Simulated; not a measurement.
Theory: DFT PBE, scalar-relativistic, plane waves, PAW. All cells share a 420 eV cutoff and Γ-centred k meshes spaced at most about 0.3 Å⁻¹ (about 0.25 or finer for metals, 2π included). No spin polarisation.

These are static total energies at zero pressure.

Question: Order these relaxed structures of TaBi2O2 by energy, lowest first, with the energy over the lowest of them.
A.

```
CELL_PARAMETERS angstrom
-2.01871 2.01871 5.97248
2.01871 -2.01871 5.97248
2.01871 2.01871 -5.97248
ATOMIC_POSITIONS crystal
Ta 0.00000 0.00000 0.00000
Bi 0.29704 0.29704 0.00000
Bi 0.70296 0.70296 0.00000
O 0.50000 0.00000 0.50000
O 0.00000 0.50000 0.50000
```

B.

```
CELL_PARAMETERS angstrom
1.70087 0.98200 10.02738
-1.70087 0.98200 10.02738
0.00000 -1.96400 10.02738
ATOMIC_POSITIONS crystal
Ta 0.50000 0.50000 0.50000
Bi 0.38494 0.38494 0.38494
Bi 0.61506 0.61506 0.61506
O 0.85672 0.85672 0.85672
O 0.14328 0.14328 0.14328
```

Answer: B (0 meV/atom), A (95 meV/atom). Forms: B R-3m; A I4/mmm. Counting O atoms around Bi and Ta (those within 1.25 times the shortest such distance or 1.15 times the sum of covalent radii; the shortest distance is added where it is long for a bond): B has Ta 6, Bi 3 from 3.4 Å; A has Ta 4, Bi 4 from 3.2 Å. Both come from invented guesses. The lowest form computed isn't among them: it has space group C2 (No. 5), 23.7 Å³/atom and lies 99 meV/atom below the best shown.

These runs have no spin–orbit coupling, which can matter for Bi and Ta. In R-3m, I4/mmm an odd number of electrons in the primitive cell allows no gap without spin; a larger cell or a magnetic state could open one. A magnetic state wasn't ruled out in cells without spin, among them R-3m, I4/mmm. Cells relaxed within their symmetry can be saddle points. Some structure types and database cells were kept out of the candidates from the start, so a known form may be missing.
